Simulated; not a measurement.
# How the conductance of W/AlN/Mo changes with thickness, part 5 of 7

Aim: the conductance of W/AlN/Mo junctions as the barrier thickens. The lower electrode is W bcc(001), the upper one Mo bcc(001); the barrier is AlN zinc blende(001) (Al and Al faces). In the first transport cell, after relaxation, the nearest pair of electrode and barrier is W–Al at 2.82 Å, at a slant, at the lower face and Mo–Al at 2.78 Å, at a slant, at the upper one. All share a net of side 3.17 Å, which strains the lower electrode by +0.0 %, the upper one by +0.6 % and the barrier by +1.9 %, against typed lattice constants near PBE's. The first steps treat the bulk electrodes alone.

PBE DFT, plane waves, PAW files (the session's first sound run).

So far, transmission at the Fermi level (a spin, zone mean): step 5 (transmission over a wide range of energy) 3.2e-4; step 6 (conductance on a fine mesh, atomic planes in the barrier 5, gap between the …) 0.0377; step 7 (conductance, atomic planes in the barrier 7, gap between the electrodes 11.19 Å) 0.0119; step 8 (conductance, 31 atoms) 0.00157. Also channels of the lower lead: step 5 1.26.

## Step 9: Conductance, atomic planes in the barrier 11, gap between the electrodes 15.51 Å

Level of this step: PBE DFT, plane waves, PAW files; ballistic transmission by layer matching between semi-infinite leads.

System of this step: W/AlN/Mo. The cell holds 33 atoms: 11 W, 6 Al, 5 N and 11 Mo. Cell: a = 3.170 Å, b = 3.170 Å, c = 60.904 Å, α = 90.0°, β = 90.0°, γ = 90.0°. Regions: left electrode, 11 atoms (11 W); barrier, 11 atoms (6 Al and 5 N); right electrode, 11 atoms (11 Mo). Vacuum lies along c.

Barrier layers are added or taken out in the middle, and the relaxed faces stay.

input.yaml reads:

```yaml
crystal:
  lattice:
    - [3.17, 0.0, 0.0]
    - [0.0, 3.17, 0.0]
    - [0.0, 0.0, 60.9037710285]
  atoms:
    - { symbol: W, position: [0.0, 0.0, 0.1149354117] }
    - { symbol: W, position: [0.5, 0.5, 0.1411569615] }
    - { symbol: W, position: [0.0, 0.0, 0.1673785113] }
    - { symbol: W, position: [0.5, 0.5, 0.1936000611] }
    - { symbol: W, position: [0.0, 0.0, 0.2198216109] }
    - { symbol: W, position: [0.5, 0.5, 0.2460431606] }
    - { symbol: W, position: [0.0, 0.0, 0.2722647104] }
    - { symbol: W, position: [0.5, 0.5, 0.2984862602] }
    - { symbol: W, position: [0.0, 0.0, 0.32470781] }
    - { symbol: W, position: [0.5, 0.5, 0.3509293597] }
    - { symbol: W, position: [0.0, 0.0, 0.3747975665] }
    - { symbol: Al, position: [0.5, 0.0, 0.4130861667] }
    - { symbol: "N", position: [0.0, 0.0, 0.4318129738] }
    - { symbol: Al, position: [0.0, 0.5, 0.4497675918] }
    - { symbol: "N", position: [0.5, 0.5, 0.4671824514] }
    - { symbol: Al, position: [0.5, 0.0, 0.4851807192] }
    - { symbol: "N", position: [0.0, 0.0, 0.5026308386] }
    - { symbol: Al, position: [0.0, 0.5, 0.5206291065] }
    - { symbol: "N", position: [0.5, 0.5, 0.5380792258] }
    - { symbol: Al, position: [0.5, 0.0, 0.5560436687] }
    - { symbol: "N", position: [0.0, 0.0, 0.5734493633] }
    - { symbol: Al, position: [0.0, 0.5, 0.5919322448] }
    - { symbol: Mo, position: [0.5, 0.5, 0.6294196872] }
    - { symbol: Mo, position: [0.0, 0.0, 0.6520574765] }
    - { symbol: Mo, position: [0.5, 0.5, 0.6779471556] }
    - { symbol: Mo, position: [0.0, 0.0, 0.7038368346] }
    - { symbol: Mo, position: [0.5, 0.5, 0.7297265137] }
    - { symbol: Mo, position: [0.0, 0.0, 0.7556161928] }
    - { symbol: Mo, position: [0.5, 0.5, 0.7815058719] }
    - { symbol: Mo, position: [0.0, 0.0, 0.807395551] }
    - { symbol: Mo, position: [0.5, 0.5, 0.8332852301] }
    - { symbol: Mo, position: [0.0, 0.0, 0.8591749092] }
    - { symbol: Mo, position: [0.5, 0.5, 0.8850645883] }
kpoints:
  mp_grid: { grid: [8, 8, 1] }
scf:
  occupations: { method: fermi_dirac, width: 0.1 }
  max_iter: 150
hamiltonian:
  xc: pbe
output:
  transmission:
    kmesh: [26, 26]
    e_range: [-0.26, 0.27]
    de: 0.0375
    leads: [[4, 5], [27, 28]]
```

Started as:

```console
$ dft run input.yaml --threads 4 --pin off --max-ram 12288MiB --backend cpu --events-out ev --progress --plain --runs-dir out
```

Numbers of over 12 decimals in the logs are rounded to 6 here.

Output:

```text
[...]
Crystal: 33 atoms, lattice volume = 612.016 Å³
Basis set: ecut = 420 eV, 12027 PW (Γ)
Bands: 211, of which v1, the nominal top of the filled ones, is band 176 counted from 1 (175 counted from 0)
Symmetry: 4 space group operations
[...]
k-points: 25 of 64
[...]
channels       : 1.233728e0 a spin
[...]
slowest decay  : 0.0332 /Å at (0.2692, 0.2692)
[...]
filled         : 34.2 meV under the level at which it is neutral
    channels       : 1.600592e0 a spin
[...]
slowest decay  : 0.0583 /Å at (0.4615, 0.1923)
  junction   : crystal 0 to crystal 1, 14.88 to 45.93 Å
    transmission   : 4.423793e-4 a spin
[...]
resistance     : 3.6427e0 Ω µm² beyond half of each lead's own
[key lines of the parts left out:]
SCF converged after 11 iterations
Free energy (F): -173899.307710 eV
Fermi energy:    13.161904 eV
```

Elapsed: 11 min, on 4 threads of Arm Neoverse V1, shared host; peak memory 4 GiB.

G = 2.7e11 S/m² (1/G = 3.64 Ω µm²), 0.24 times the step before of this kind. The largest error estimate is 139 %, from the leads' potential steps. In the worse lead the potential repeats within 71 meV, which the program flags as too much for a lead, so G carries that doubt.

## Step 10: Conductance on a fine mesh, atomic planes in the barrier 13, gap between the electrodes 17.67 Å

System of this step: W/AlN/Mo. The cell holds 35 atoms: 11 W, 7 Al, 6 N and 11 Mo. Cell: a = 3.170 Å, b = 3.170 Å, c = 63.063 Å, α = 90.0°, β = 90.0°, γ = 90.0°. Regions: left electrode, 11 atoms (11 W); barrier, 13 atoms (7 Al and 6 N); right electrode, 11 atoms (11 Mo). Vacuum lies along c.

Barrier layers are added or taken out in the middle, and the relaxed faces stay.

input.yaml reads:

```yaml
crystal:
  lattice:
    - [3.17, 0.0, 0.0]
    - [0.0, 3.17, 0.0]
    - [0.0, 0.0, 63.0627114867]
  atoms:
    - { symbol: W, position: [0.0, 0.0, 0.1110006188] }
    - { symbol: W, position: [0.5, 0.5, 0.1363244786] }
    - { symbol: W, position: [0.0, 0.0, 0.1616483384] }
    - { symbol: W, position: [0.5, 0.5, 0.1869721982] }
    - { symbol: W, position: [0.0, 0.0, 0.212296058] }
    - { symbol: W, position: [0.5, 0.5, 0.2376199178] }
    - { symbol: W, position: [0.0, 0.0, 0.2629437776] }
    - { symbol: W, position: [0.5, 0.5, 0.2882676374] }
    - { symbol: W, position: [0.0, 0.0, 0.3135914971] }
    - { symbol: W, position: [0.5, 0.5, 0.3389153569] }
    - { symbol: W, position: [0.0, 0.0, 0.36196644] }
    - { symbol: Al, position: [0.5, 0.0, 0.3989442369] }
    - { symbol: "N", position: [0.0, 0.0, 0.4170299352] }
    - { symbol: Al, position: [0.0, 0.5, 0.4343698801] }
    - { symbol: "N", position: [0.5, 0.5, 0.4511885451] }
    - { symbol: Al, position: [0.5, 0.0, 0.4685706456] }
    - { symbol: "N", position: [0.0, 0.0, 0.4854233633] }
    - { symbol: Al, position: [0.0, 0.5, 0.5028054637] }
    - { symbol: "N", position: [0.5, 0.5, 0.5196581814] }
    - { symbol: Al, position: [0.5, 0.0, 0.5370402818] }
    - { symbol: "N", position: [0.0, 0.0, 0.5538929995] }
    - { symbol: Al, position: [0.0, 0.5, 0.5712424329] }
    - { symbol: "N", position: [0.5, 0.5, 0.5880522468] }
    - { symbol: Al, position: [0.5, 0.0, 0.6059023702] }
    - { symbol: Mo, position: [0.0, 0.0, 0.6421064369] }
    - { symbol: Mo, position: [0.5, 0.5, 0.6639692255] }
    - { symbol: Mo, position: [0.0, 0.0, 0.6889725761] }
    - { symbol: Mo, position: [0.5, 0.5, 0.7139759267] }
    - { symbol: Mo, position: [0.0, 0.0, 0.7389792774] }
    - { symbol: Mo, position: [0.5, 0.5, 0.763982628] }
    - { symbol: Mo, position: [0.0, 0.0, 0.7889859786] }
    - { symbol: Mo, position: [0.5, 0.5, 0.8139893293] }
    - { symbol: Mo, position: [0.0, 0.0, 0.8389926799] }
    - { symbol: Mo, position: [0.5, 0.5, 0.8639960305] }
    - { symbol: Mo, position: [0.0, 0.0, 0.8889993812] }
kpoints:
  mp_grid: { grid: [8, 8, 1] }
scf:
  occupations: { method: fermi_dirac, width: 0.1 }
  max_iter: 150
hamiltonian:
  xc: pbe
output:
  transmission:
    kmesh: [26, 26]
    e_range: [-0.26, 0.27]
    de: 0.0375
    leads: [[4, 5], [29, 30]]
```

Output:

```text
[...]
Crystal: 35 atoms, lattice volume = 633.711 Å³
Basis set: ecut = 420 eV, 12475 PW (Γ)
Bands: 216, of which v1, the nominal top of the filled ones, is band 180 counted from 1 (179 counted from 0)
Symmetry: 4 space group operations
[...]
k-points: 25 of 64
[...]
channels       : 1.233728e0 a spin
[...]
slowest decay  : 0.0332 /Å at (0.2692, 0.2692)
[...]
filled         : 34.2 meV under the level at which it is neutral
    channels       : 1.600592e0 a spin
[...]
slowest decay  : 0.0583 /Å at (0.4615, 0.1923)
  junction   : crystal 0 to crystal 1, 14.88 to 48.09 Å
    transmission   : 4.550451e-5 a spin
[...]
resistance     : 4.1352e1 Ω µm² beyond half of each lead's own
[key lines of the parts left out:]
SCF converged after 11 iterations
Free energy (F): -174823.504756 eV
Fermi energy:    13.005771 eV
```

It took 12 min on 4 threads; peak memory 4.2 GiB.

G = 2.4e10 S/m² (1/G = 41.4 Ω µm²), 0.088 times the step before of this kind. The largest error estimate is 100 %, from the leads' potential steps. In the worse lead the potential repeats within 71 meV, which the program flags as too much for a lead, so G carries that doubt.

## Step 11: Conductance, atomic planes in the barrier 15, gap between the electrodes 19.83 Å

System of this step: W/AlN/Mo. The cell holds 37 atoms: 11 W, 8 Al, 7 N and 11 Mo. Its edges and angles: a = 3.170 Å, b = 3.170 Å, c = 65.222 Å, α = 90.0°, β = 90.0°, γ = 90.0°. Regions: left electrode, 11 atoms (11 W); barrier, 15 atoms (8 Al and 7 N); right electrode, 11 atoms (11 Mo). Vacuum lies along c.

Barrier layers are added or taken out in the middle, and the relaxed faces stay.

input.yaml reads:

```yaml
crystal:
  lattice:
    - [3.17, 0.0, 0.0]
    - [0.0, 3.17, 0.0]
    - [0.0, 0.0, 65.2216519448]
  atoms:
    - { symbol: W, position: [0.0, 0.0, 0.1073263217] }
    - { symbol: W, position: [0.5, 0.5, 0.1318119215] }
    - { symbol: W, position: [0.0, 0.0, 0.1562975212] }
    - { symbol: W, position: [0.5, 0.5, 0.1807831209] }
    - { symbol: W, position: [0.0, 0.0, 0.2052687207] }
    - { symbol: W, position: [0.5, 0.5, 0.2297543204] }
    - { symbol: W, position: [0.0, 0.0, 0.2542399201] }
    - { symbol: W, position: [0.5, 0.5, 0.2787255199] }
    - { symbol: W, position: [0.0, 0.0, 0.3032111196] }
    - { symbol: W, position: [0.5, 0.5, 0.3276967193] }
    - { symbol: W, position: [0.0, 0.0, 0.3499847749] }
    - { symbol: Al, position: [0.5, 0.0, 0.3857385478] }
    - { symbol: "N", position: [0.0, 0.0, 0.4032255808] }
    - { symbol: Al, position: [0.0, 0.5, 0.4199915459] }
    - { symbol: "N", position: [0.5, 0.5, 0.4362534864] }
    - { symbol: Al, position: [0.5, 0.0, 0.4530602116] }
    - { symbol: "N", position: [0.0, 0.0, 0.4693550776] }
    - { symbol: Al, position: [0.0, 0.5, 0.4861618028] }
    - { symbol: "N", position: [0.5, 0.5, 0.5024566687] }
    - { symbol: Al, position: [0.5, 0.0, 0.519263394] }
    - { symbol: "N", position: [0.0, 0.0, 0.5355582599] }
    - { symbol: Al, position: [0.0, 0.5, 0.5523649851] }
    - { symbol: "N", position: [0.5, 0.5, 0.5686598511] }
    - { symbol: Al, position: [0.5, 0.0, 0.5854349906] }
    - { symbol: "N", position: [0.0, 0.0, 0.6016883729] }
    - { symbol: Al, position: [0.0, 0.5, 0.6189476288] }
    - { symbol: Mo, position: [0.5, 0.5, 0.6539532833] }
    - { symbol: Mo, position: [0.0, 0.0, 0.6750923788] }
    - { symbol: Mo, position: [0.5, 0.5, 0.6992680787] }
    - { symbol: Mo, position: [0.0, 0.0, 0.7234437787] }
    - { symbol: Mo, position: [0.5, 0.5, 0.7476194786] }
    - { symbol: Mo, position: [0.0, 0.0, 0.7717951786] }
    - { symbol: Mo, position: [0.5, 0.5, 0.7959708785] }
    - { symbol: Mo, position: [0.0, 0.0, 0.8201465784] }
    - { symbol: Mo, position: [0.5, 0.5, 0.8443222784] }
    - { symbol: Mo, position: [0.0, 0.0, 0.8684979783] }
    - { symbol: Mo, position: [0.5, 0.5, 0.8926736783] }
kpoints:
  mp_grid: { grid: [8, 8, 1] }
scf:
  occupations: { method: fermi_dirac, width: 0.1 }
  max_iter: 150
hamiltonian:
  xc: pbe
output:
  transmission:
    kmesh: [26, 26]
    e_range: [-0.26, 0.27]
    de: 0.0375
    leads: [[4, 5], [31, 32]]
```

Output:

```text
[...]
Crystal: 37 atoms, lattice volume = 655.406 Å³
Basis set: ecut = 420 eV, 12881 PW (Γ)
Bands: 221, of which v1, the nominal top of the filled ones, is band 184 counted from 1 (183 counted from 0)
Symmetry: 4 space group operations
[...]
k-points: 25 of 64
[...]
channels       : 1.233728e0 a spin
[...]
slowest decay  : 0.0332 /Å at (0.2692, 0.2692)
[...]
filled         : 34.3 meV under the level at which it is neutral
    channels       : 1.600592e0 a spin
[...]
slowest decay  : 0.0583 /Å at (0.4615, 0.1923)
  junction   : crystal 0 to crystal 1, 14.88 to 50.25 Å
    transmission   : 8.603331e-6 a spin
[...]
resistance     : 1.6158e2 Ω µm² beyond half of each lead's own
[key lines of the parts left out:]
SCF converged after 11 iterations
Free energy (F): -175747.701883 eV
Fermi energy:    12.860088 eV
```

Wall time 14 min (4 threads); peak memory 4.4 GiB.

G = 6.2e9 S/m² (1/G = 162 Ω µm²), 0.26 times the step before of this kind. The largest error estimate is 110 %, from the mesh across the current. In the worse lead the potential repeats within 71 meV, which the program flags as too much for a lead, so G carries that doubt.

## Step 12: Conductance on a fine mesh, atomic planes in the barrier 19, gap between the electrodes 24.14 Å

System of this step: W/AlN/Mo. The cell holds 41 atoms: 11 W, 10 Al, 9 N and 11 Mo. Cell: a = 3.170 Å, b = 3.170 Å, c = 69.540 Å, α = 90.0°, β = 90.0°, γ = 90.0°. Regions: left electrode, 11 atoms (11 W); barrier, 19 atoms (10 Al and 9 N); right electrode, 11 atoms (11 Mo). Vacuum lies along c.

Barrier layers are added or taken out in the middle, and the relaxed faces stay.

input.yaml reads:

```yaml
crystal:
  lattice:
    - [3.17, 0.0, 0.0]
    - [0.0, 3.17, 0.0]
    - [0.0, 0.0, 69.5395328612]
  atoms:
    - { symbol: W, position: [0.0, 0.0, 0.100662166] }
    - { symbol: W, position: [0.5, 0.5, 0.1236273945] }
    - { symbol: W, position: [0.0, 0.0, 0.146592623] }
    - { symbol: W, position: [0.5, 0.5, 0.1695578516] }
    - { symbol: W, position: [0.0, 0.0, 0.1925230801] }
    - { symbol: W, position: [0.5, 0.5, 0.2154883086] }
    - { symbol: W, position: [0.0, 0.0, 0.2384535371] }
    - { symbol: W, position: [0.5, 0.5, 0.2614187657] }
    - { symbol: W, position: [0.0, 0.0, 0.2843839942] }
    - { symbol: W, position: [0.5, 0.5, 0.3073492227] }
    - { symbol: W, position: [0.0, 0.0, 0.328253358] }
    - { symbol: Al, position: [0.5, 0.0, 0.3617870911] }
    - { symbol: "N", position: [0.0, 0.0, 0.378188311] }
    - { symbol: Al, position: [0.0, 0.5, 0.3939132361] }
    - { symbol: "N", position: [0.5, 0.5, 0.4091654326] }
    - { symbol: Al, position: [0.5, 0.0, 0.4249285869] }
    - { symbol: "N", position: [0.0, 0.0, 0.4402116645] }
    - { symbol: Al, position: [0.0, 0.5, 0.4559748187] }
    - { symbol: "N", position: [0.5, 0.5, 0.4712578963] }
    - { symbol: Al, position: [0.5, 0.0, 0.4870210506] }
    - { symbol: "N", position: [0.0, 0.0, 0.5023041281] }
    - { symbol: Al, position: [0.0, 0.5, 0.5180672824] }
    - { symbol: "N", position: [0.5, 0.5, 0.5333503599] }
    - { symbol: Al, position: [0.5, 0.0, 0.5491135142] }
    - { symbol: "N", position: [0.0, 0.0, 0.5643965918] }
    - { symbol: Al, position: [0.0, 0.5, 0.580159746] }
    - { symbol: "N", position: [0.5, 0.5, 0.5954428236] }
    - { symbol: Al, position: [0.5, 0.0, 0.6111763534] }
    - { symbol: "N", position: [0.0, 0.0, 0.6264205231] }
    - { symbol: Al, position: [0.0, 0.5, 0.6426081093] }
    - { symbol: Mo, position: [0.5, 0.5, 0.6754401764] }
    - { symbol: Mo, position: [0.0, 0.0, 0.6952666935] }
    - { symbol: Mo, position: [0.5, 0.5, 0.7179412646] }
    - { symbol: Mo, position: [0.0, 0.0, 0.7406158358] }
    - { symbol: Mo, position: [0.5, 0.5, 0.763290407] }
    - { symbol: Mo, position: [0.0, 0.0, 0.7859649781] }
    - { symbol: Mo, position: [0.5, 0.5, 0.8086395493] }
    - { symbol: Mo, position: [0.0, 0.0, 0.8313141205] }
    - { symbol: Mo, position: [0.5, 0.5, 0.8539886917] }
    - { symbol: Mo, position: [0.0, 0.0, 0.8766632628] }
    - { symbol: Mo, position: [0.5, 0.5, 0.899337834] }
kpoints:
  mp_grid: { grid: [8, 8, 1] }
scf:
  occupations: { method: fermi_dirac, width: 0.1 }
  max_iter: 150
hamiltonian:
  xc: pbe
output:
  transmission:
    kmesh: [26, 26]
    e_range: [-0.26, 0.27]
    de: 0.0375
    leads: [[4, 5], [35, 36]]
```

Output:

```text
[...]
Crystal: 41 atoms, lattice volume = 698.796 Å³
Basis set: ecut = 420 eV, 13761 PW (Γ)
Bands: 233, of which v1, the nominal top of the filled ones, is band 192 counted from 1 (191 counted from 0)
Symmetry: 4 space group operations
[...]
k-points: 25 of 64
[...]
channels       : 1.233728e0 a spin
[...]
slowest decay  : 0.0332 /Å at (0.2692, 0.2692)
[...]
filled         : 34.3 meV under the level at which it is neutral
    channels       : 1.600592e0 a spin
[...]
slowest decay  : 0.0583 /Å at (0.4615, 0.1923)
  junction   : crystal 0 to crystal 1, 14.88 to 54.57 Å
    transmission   : 2.698557e-7 a spin
[...]
resistance     : 4.3176e3 Ω µm² beyond half of each lead's own
[key lines of the parts left out:]
SCF converged after 12 iterations
Free energy (F): -177596.096703 eV
Fermi energy:    12.595700 eV
```

Wall time 15 min (4 threads); peak memory 4.9 GiB.

G = 2.3e8 S/m² (1/G = 4318 Ω µm²), 0.037 times the step before of this kind. The largest error estimate is 103 %, from the leads' potential steps. In the worse lead the potential repeats within 71 meV, which the program flags as too much for a lead, so G carries that doubt.

[end of part 5 of 7]

[Logs are printed without paths, hosts, clocks, repeated set-up lines and the standing remarks that a program may print on its own settings, such as how far it seeks lower states.]

[Hosts, paths, dates, database ids (printed as entryN), source tags and the programs' standing remarks are cut or masked in the printed files.]
